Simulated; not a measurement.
PtSe2 as a 1T monolayer at its r2SCAN geometry, run at 4 levels of theory. All values are calculated for a non-magnetic cell, which may be hypothetical.

The LDA input:
```yaml
crystal:
  lattice:
    - [3.7027862523, 0.0, 0.0]
    - [-1.8513931261, 3.2067069593, 0.0]
    - [0.0, 0.0, 30.0620632936]
  atoms:
    - { symbol: Pt, position: [0.0, 0.0, 0.2993806484] }
    - { symbol: Se, position: [0.3333333333, 0.6666666667, 0.3432360092] }
    - { symbol: Se, position: [0.6666666667, 0.3333333333, 0.2555252876] }
  periodic: [true, true, false]
kpoints:
  mp_grid: { grid: [12, 12, 1] }
  band_path:
    path:
      - [0.0, 0.0, 0.0]
      - [0.5, 0.0, 0.0]
      - [0.3333333333, 0.3333333333, 0.0]
      - [-0.083333, 0.041667, 0.0]
      - [0.0, 0.229167, 0.0]
      - [0.2, 0.0, 0.0]
    npoints: 1
hamiltonian:
  xc: lda
scf:
  occupations: { method: fixed }
  n_extra_bands: 4
output:
  forces: true
  stress: true
  eigenvalues: true
```

Main results, then, where recorded, the levels near the gap in eV from the Fermi energy (columns number the bands from 0), one row a point of the path (Γ, M, K, K–Γ (0.88), Γ–M (0.46), Γ–M (0.40)):
```
Crystal: 3 atoms, lattice volume = 356.949 Å³
Symmetry: 12 space group operations
Space group: P-3m1 (ITA 164)
```
```
Basis set: ecut = 420 eV, 7025 PW (Γ)
k-points: 19 of 144
SCF converged after 7 iterations
Free energy (F): -23012.468899 eV
Fermi energy:    -5.889675 eV
--- Forces (eV/Å), atoms counted from 1 ---
  atom   1  Pt      0.00000      0.00000      0.00000
  atom   2  Se      0.00000      0.00000    -0.53564
  atom   3  Se      0.00000      0.00000      0.53564
--- 2D stress c σ (N/m, compression-positive) ---
       -2.305651       0.000000       0.000000
        0.000000      -2.305651       0.000000
        0.000000       0.000000       0.000000
  P = ½ c Tr σ = -2.3057 N/m
```
```tsv
band_22	band_23	band_24	band_25	band_26	band_27
-0.702	-0.005	-0.005	2.971	2.971	4.469
-1.974	-1.821	-1.477	2.390	2.700	4.570
-2.339	-0.974	-0.974	1.737	1.737	6.001
-0.597	-0.052	0.000	2.571	2.867	4.699
-0.468	-0.259	-0.251	1.293	2.553	5.627
-0.320	-0.228	-0.153	1.359	2.582	5.638
```

LDA gives an indirect gap of 1.29 eV, from K–Γ (0.88 of the way from K) to Γ–M (0.46 of the way from Γ); the least direct gap is 1.51 eV at Γ–M (0.40 of the way from Γ).

Q: In the first input these blocks are replaced (the band path and keys that only write files left aside):
```yaml
hamiltonian:
  xc: r2scan
```
What comes out?

A:
```
Basis set: ecut = 500 eV, 9109 PW (Γ)
k-points: 19 of 144
SCF converged after 7 iterations
Free energy (F): -23494.356271 eV
Fermi energy:    -5.963001 eV
--- Forces (eV/Å), atoms counted from 1 ---
  atom   1  Pt      0.00000      0.00000      0.00000
  atom   2  Se      0.00000      0.00000    -0.00093
  atom   3  Se      0.00000      0.00000      0.00093
--- 2D stress c σ (N/m, compression-positive) ---
       -0.010172       0.000000       0.000000
        0.000000      -0.010172       0.000000
        0.000000       0.000000       0.000000
  P = ½ c Tr σ = -0.0102 N/m
```
```tsv
band_22	band_23	band_24	band_25	band_26	band_27
-0.639	-0.002	-0.002	3.189	3.189	5.286
-2.060	-1.863	-1.491	2.649	2.923	5.131
-2.357	-1.050	-1.050	1.992	1.992	6.553
-0.538	-0.049	0.001	2.817	3.087	5.480
-0.495	-0.279	-0.239	1.594	2.776	6.255
-0.342	-0.209	-0.168	1.662	2.804	6.291
```
With r2SCAN the valence top lies at K–Γ (0.88 of the way from K) and the conduction bottom at Γ–M (0.46 of the way from Γ), 1.59 eV higher; the smallest vertical gap, at Γ–M (0.40 of the way from Γ), is 1.83 eV. The mean stress is close to zero (-0.01 N/m).

HSE06. Against the first input these blocks differ (the band path and keys that only write files left aside):
```yaml
kpoints:
  mp_grid: { grid: [6, 6, 1] }
hamiltonian:
  xc: hse06
```

```
Basis set: ecut = 420 eV, 7025 PW (Γ)
k-points: 7 of 36
Exchange kernel: α = 0.2500, screened, ω = 0.2079 Å⁻¹, Wigner–Seitz truncation, v(0) = 1046.4895 eV·Å³, q-mesh 6×6×1
hybrid outer 1: dexx = +1.791e-2 eV, tail = 1.68e-4 eV
hybrid outer 2: dexx = +3.132e-6 eV, tail = 9.46e-8 eV, Δε = 3.10e-3 eV, ΔF = 6.33e-3 eV/Å
hybrid outer 3: dexx = +2.091e-9 eV, tail = 1.54e-9 eV, Δε = 1.19e-4 eV, ΔF = 3.93e-4 eV/Å
hybrid SCF converged: 3 outer / 16 inner (+4 warm-up)
Free energy (F): -23467.602467 eV
Fermi energy:    -6.125235 eV
--- Forces (eV/Å), atoms counted from 1 ---
  atom   1  Pt      0.00000      0.00000      0.00000
  atom   2  Se      0.00000      0.00000    -0.27260
  atom   3  Se      0.00000      0.00000      0.27260
--- 2D stress c σ (N/m, compression-positive) ---
       -0.995120       0.000000       0.000000
        0.000000      -0.995120       0.000000
        0.000000       0.000000       0.000000
  P = ½ c Tr σ = -0.9951 N/m
```
```tsv
band_22	band_23	band_24	band_25	band_26	band_27
-0.692	0.000	0.000	3.652	3.652	5.269
-2.564	-2.038	-1.654	3.125	3.410	5.552
-2.559	-1.480	-1.480	2.427	2.427	7.075
-0.585	-0.112	-0.016	3.225	3.547	5.444
-0.795	-0.417	-0.306	1.936	3.254	6.287
-0.619	-0.282	-0.255	2.000	3.279	6.167
```

The HSE06 gap is indirect, 1.94 eV (Γ to Γ–M (0.46 of the way from Γ)), below the direct gap of 2.24 eV at Γ–M (0.46 of the way from Γ). The mean in-plane stress at these positions is -1.0 N/m, compression counted positive. (The program warns that its thresholds are loose for a hybrid's stress.)

PBE0. Against the first input these blocks differ (the band path and keys that only write files left aside):
```yaml
kpoints:
  mp_grid: { grid: [6, 6, 1] }
hamiltonian:
  xc: pbe0
```

```
Basis set: ecut = 420 eV, 7025 PW (Γ)
k-points: 7 of 36
hybrid outer 1: dexx = +2.801e-2 eV, tail = 2.36e-4 eV
hybrid outer 2: dexx = +1.035e-5 eV, tail = 2.07e-7 eV, Δε = 3.78e-3 eV, ΔF = 4.85e-3 eV/Å
hybrid outer 3: dexx = +3.725e-9 eV, tail = 2.95e-9 eV, Δε = 1.48e-4 eV, ΔF = 5.07e-4 eV/Å
hybrid SCF converged: 3 outer / 17 inner (+4 warm-up)
Free energy (F): -23464.660891 eV
Fermi energy:    -6.458298 eV
--- Forces (eV/Å), atoms counted from 1 ---
  atom   1  Pt      0.00000      0.00000      0.00000
  atom   2  Se      0.00000      0.00000    -0.26479
  atom   3  Se      0.00000      0.00000      0.26479
--- 2D stress c σ (N/m, compression-positive) ---
       -1.019645       0.000000       0.000000
        0.000000      -1.019645       0.000000
        0.000000       0.000000       0.000000
  P = ½ c Tr σ = -1.0196 N/m
```
```tsv
band_22	band_23	band_24	band_25	band_26	band_27
-0.730	0.000	0.000	4.332	4.332	5.885
-2.641	-2.075	-1.693	3.830	4.108	6.244
-2.595	-1.534	-1.534	3.109	3.109	7.787
-0.620	-0.118	-0.018	3.902	4.230	6.049
-0.833	-0.428	-0.297	2.561	3.932	6.882
-0.655	-0.291	-0.251	2.633	3.957	6.743
```

PBE0 gives an indirect gap of 2.56 eV, from Γ to Γ–M (0.46 of the way from Γ); the least direct gap is 2.86 eV at Γ–M (0.46 of the way from Γ). With the atoms held, the mean in-plane stress is -1.0 N/m (compression positive). The stress of a hybrid is loosely converged here.

Small level splittings and stresses of the hybrids carry the error of their coarser meshes.

Totals of different functionals can't be compared.

No spin-orbit coupling is included; it can move band edges with weight on the heavy atoms by tenths of an eV.

The meshes of the hybrids are coarse, so their gaps aren't converged to the digits shown.

For some runs the program warns that the potential is rough where the density is thin, which bears on empty states near the vacuum.

Wall times with 3 atoms in the input: LDA single point, 4.2 s; PBE band structure, 6.6 s; r2SCAN single point, 12 s; PBE relaxation, 21 s; r2SCAN relaxation, 38 s; PBE0 single point, 2.8 min; HSE06 single point, 2.8 min. They ran on 4 threads of Arm Neoverse V1. Launch command: `dft run input.yaml --threads 4 --pin off --max-ram 7372MiB --backend cpu --events-out ev --progress --plain --runs-dir out`. The times give a sense of scale, and aren't a controlled comparison. The hosts were shared, and the program was a development build.
